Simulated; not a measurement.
**YbNbO4, a known structure type with other elements, at an estimated volume**

```xyz
12
Lattice="4.9880 0.0000 0.0000 -0.5555 5.1381 0.0000 0.0000 0.0000 5.3387" Properties=species:S:1:pos:R:3 pbc="T T T"
O     1.0979    2.2094    2.4077
O     3.6123    0.3597    2.4077
O     3.3345    2.9287    2.9309
O     0.8201    4.7785    2.9309
Yb    2.3551    1.2845    3.9106
Yb    2.0773    3.8536    1.4281
Nb   -0.1389    1.2845    1.0442
Nb   -0.4167    3.8536    4.2944
O     1.3190    0.0719    0.2883
O     3.3912    2.4971    0.2883
O     3.1134    5.0662    5.0504
O     1.0412    2.6410    5.0504
```

Level: r2SCAN, no spin polarisation; 500 eV; 4×4×4 Γ-centred mesh; cold occupations (width 0.0216 eV); the program, fixed geometry.

Problem. Give the Bader charges.

Solution. Bader charges in e: Yb +2.13, Nb +2.74, O -1.24 to -1.19. In the mean Nb gives up most and O takes most.

Problem. What do density and ELF say about some of the short contacts?

Solution. Nb–O at 2.04 Å: least valence density 0.81 e/Å³ and ELF 0.32 there. O–Yb at 2.15 Å: least valence density 0.56 e/Å³ and ELF 0.16 there. O–O at 2.41 Å: least valence density 0.23 e/Å³ and ELF 0.08 there. These are pseudo-fields; inside the PAW spheres they differ from the all-electron ones.

Problem. Is there a gap?

Solution. It is a metal, with about 30 states/eV a cell as the mean within 0.25 eV of the Fermi level, mostly Yb f (87 %).

Problem. Where is the largest force?

Solution. The largest is on O1 (and as large on other atoms): 4.92 eV/Å, components (-3.71, -1.87, -2.63). It makes 12° with the line to a nearest neighbour, Nb7 at 2.06 Å, pointing towards it.

Problem. What does the stress say?

Solution. The pressure is -1.4 GPa (compression positive), so with the atoms held at these fractions the cell would first shrink; the forces are large, so a full relaxation may end otherwise. The principal stresses -5.3, -4.8, 6.0 GPa differ, so its shape would change too.

Origin: a known structure type with other elements, at an estimated volume, so it need not be a known compound. Caveats: no spin polarisation, so a magnetic state may lie lower; correlation that this level lacks may open a gap in such a compound; the k mesh is coarse if the cell is a metal; atoms or cell far from equilibrium; f levels without a U or exact exchange are poorly placed.

Time and hardware: the run behind this (12 atoms in its input) needed 3.9 min on one thread (processor not recorded). The program was a development build.
